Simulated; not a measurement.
Method: DFT PBE, scalar-relativistic, plane waves, PAW. Cutoff 420 eV, Γ-centred meshes of about 0.25 Å⁻¹ or finer for metals and 0.3 Å⁻¹ for insulators (2π included), Gaussian smearing. No spin polarisation.

All energies are static (0 K, no zero-point motion).

Two forms of Be2SeO4 were relaxed alike.

A.

```yaml
crystal:
  lattice:
    - [5.00634, -1.48363, 0.00000]
    - [5.00634, 1.48363, 0.00000]
    - [-0.64004, 0.00000, 4.77808]
  atoms:
    - { symbol: Be, position: [0.95555, 0.95555, 0.80897] }
    - { symbol: Be, position: [0.68235, 0.68235, 0.83918] }
    - { symbol: Se, position: [0.28614, 0.28614, 0.32839] }
    - { symbol: O, position: [0.11293, 0.11293, 0.89859] }
    - { symbol: O, position: [0.84089, 0.84089, 0.02158] }
    - { symbol: O, position: [0.42278, 0.42278, 0.60517] }
    - { symbol: O, position: [0.69935, 0.69935, 0.49812] }
```

B.

```yaml
crystal:
  lattice:
    - [4.95309, -1.48655, 0.00000]
    - [4.95309, 1.48655, 0.00000]
    - [-1.00161, 0.00000, 4.61822]
  atoms:
    - { symbol: Be, position: [0.32830, 0.32830, 0.43122] }
    - { symbol: Be, position: [0.67170, 0.67170, 0.56878] }
    - { symbol: Se, position: [0.00000, 0.00000, 0.00000] }
    - { symbol: O, position: [0.15318, 0.15318, 0.39286] }
    - { symbol: O, position: [0.84681, 0.84681, 0.60714] }
    - { symbol: O, position: [0.39926, 0.39926, 0.15883] }
    - { symbol: O, position: [0.60074, 0.60074, 0.84117] }
```

Question: Which is lower in energy, and by how much?

Answer: A is lower, by 9 meV/atom. A has space group Cm (No. 8), 10.1 Å³/atom and a gap of 1.96 eV on its mesh; B has space group C2/m (No. 12), 9.7 Å³/atom and a gap of 1.92 eV. Counting O atoms around Be and Se (those within 1.25 times the shortest such distance or 1.15 times the sum of covalent radii; a plus sign parts nearer from farther groups; a slash parts the counts of unlike sites), A has Be 2+2/4, Se 1+2+2 and B has Be 4, Se 6. The lower one is the more open, so pressure narrows the difference. In A, Be on its first site has 2 O at 1.58–1.64 Å and 2 O at 1.79 Å; around Se lie 1 O at 1.78 Å, 2 O at 1.95 Å and 2 O at 2.21 Å; O on its first site is surrounded by 1 Be at 1.58 Å and 2 Be at 1.68 Å; 4 more sites not described. In B, Be is surrounded by 1 O at 1.59 Å and 3 O at 1.69–1.71 Å; around Se lie 6 O at 2.02–2.13 Å; O on its first site is surrounded by 3 Be at 1.69–1.71 Å and 1 Se at 2.13 Å; 1 more site not described. Both come from trial cells of a structure search, whose lowest cell (P1, 12.2 Å³/atom) lies 81 meV/atom below the lower of the two.

Kohn–Sham gaps at this level usually fall short of measured ones. With atoms moved at random, A (by 7 meV/atom) and B (by 90 meV/atom) fell into a lower structure. Some structure types and database cells were kept out of the candidates from the start, so a known form may be missing.

Time and hardware: 3 of the runs behind this (PBE cell relaxation; inputs of 7 atoms) took 2.9 to 7.3 min of wall time each, on one thread of Arm Neoverse N1. Launch command: `dft run input.yaml --threads 1 --pin off --max-ram 2560MiB --backend cpu --events-out ev --progress --plain --runs-dir out`. The hosts were shared, and the program was a development build.
